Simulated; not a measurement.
Wanted: the native input for a run.

```yaml
Task: single point
Functional: PBE
Potentials_or_basis: built-in PAW
Cutoff: 800 eV
Density_cutoff: 3200 eV
k_mesh: 10 × 10 × 10
Occupations: fermi-dirac, width 0.05 eV
Spin: no spin polarisation
```

CuO:

```
Cu O
1.0
     0.00000    2.32725    2.32725
     2.32725    0.00000    2.32725
     2.32725    2.32725    0.00000
Cu O
1 1
Direct
  0.00000 0.00000 0.00000
  0.25000 0.25000 0.25000
```

Measurements of this composition are mostly on another form, of space group No. 15.

The input as run:

input.yaml

```yaml
crystal:
  lattice:
    - [0.0, 2.32725273, 2.32725273]
    - [2.32725273, 0.0, 2.32725273]
    - [2.32725273, 2.32725273, 0.0]
  atoms:
    - { symbol: Cu, position: [0.0, 0.0, 0.0] }
    - { symbol: O, position: [0.25, 0.25, 0.25] }
hamiltonian:
  xc: pbe
  pseudopotentials: { kind: paw }
kpoints:
  mp_grid: { grid: [10, 10, 10] }
scf:
  occupations: { method: fermi_dirac, width: 0.05 }
basis:
  ecutwfc: "800 eV"
output:
  forces: true
  stress: true
  eigenvalues: true
```

Potentials or basis: built-in PAW.

Command:

```sh
$ dft run input.yaml --threads 2 --pin off --max-ram 5632MiB --backend cpu --events-out ev --progress --plain --runs-dir out
```

It gave:

* Pressure: -9.6 GPa
* Band gap on the k mesh: none (metal or under the smearing width)

Caveat: an odd number of electrons without spin polarisation forces a metal; a magnetic or distorted state may lie lower; the run has no spin polarisation; semilocal functionals often make such compounds metallic where correlation or magnetic order opens a gap, which also shifts bond lengths.

It took 2.4 s on 2 threads of Arm Neoverse V1 (shared host), peak memory 0.34 GiB.
